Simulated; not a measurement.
**Zn2SbO4 polymorphs, one row open**

These are results of DFT PBE, scalar-relativistic, plane waves, PAW, not measurements. All cells share a 420 eV cutoff and Γ-centred k meshes spaced at most about 0.3 Å⁻¹ (about 0.25 or finer for metals, 2π included). No spin polarisation.

All energies are static (0 K, no zero-point motion). Rows are sorted by volume; energies count from the lowest form computed. Coordination counts O atoms around Sb and Zn (those within 1.25 times the shortest such distance or 1.15 times the sum of covalent radii, 1.27 where that leaves under three; a plus sign parts nearer from farther groups; a slash parts the counts of unlike sites). The table shows 5 of 7 forms computed.

```
row                form    source  atoms      coordination  V (Å³/atom)  gap on mesh (eV)  ΔE (meV/atom)
  1  spinel type, Fd-3m  invented     14        Zn 6, Sb 4         12.4                 0             32
  2                Pbam  invented     14        Zn 4, Sb 6         12.6                 0              0
  3              I4/mmm  invented      7        Zn 4, Sb 8         12.8                 0            283
  4                  Pm  invented      7  Zn 2+2/3+1, Sb 4         13.1                 0              ?
  5               P-4m2  invented      7        Zn 5, Sb 4         15.0                 0            175
```

The cell of row 4:

```cif
data_structure
_symmetry_space_group_name_H-M 'P 1'
_symmetry_Int_Tables_number 1
_cell_length_a 5.1244
_cell_length_b 3.4852
_cell_length_c 5.5640
_cell_angle_alpha 90.000
_cell_angle_beta 112.814
_cell_angle_gamma 90.000
_cell_volume 91.60
loop_
_atom_site_label
_atom_site_type_symbol
_atom_site_fract_x
_atom_site_fract_y
_atom_site_fract_z
_atom_site_occupancy
Zn1 Zn 0.91547 0.00000 0.90890 1
Zn2 Zn 0.61679 0.50000 0.14943 1
Sb1 Sb 0.22453 0.50000 0.53238 1
O1 O 0.17833 0.00000 0.72240 1
O2 O 0.63939 0.50000 0.76308 1
O3 O 0.82481 0.00000 0.22074 1
O4 O 0.26067 0.50000 0.19307 1
```

Q: How far above the lowest form does the open row lie?

A: 144 meV/atom, which puts it above row 1 and below row 5. Counting O atoms around Sb and Zn, row 4 has Zn 2+2/3+1, Sb 4 and the lowest form (row 2) has Zn 4, Sb 6.

An observed structure of this formula, if there is one, may be missing.

No dispersion correction is applied, so the spacing and binding between layers, chains or molecules are poorly described (I4/mmm), and this can change margins and order among such cells. Spin–orbit coupling, which can matter for Sb, is left out. In Pm, P-4m2, I4/mmm an odd number of electrons in the primitive cell allows no gap without spin; a larger cell or a magnetic state could open one. A magnetic state wasn't ruled out in cells without spin, among them Pm, P-4m2, I4/mmm. Cells relaxed within their symmetry can be saddle points. Some types were kept out of the candidates beforehand, so the set may lack a known form.
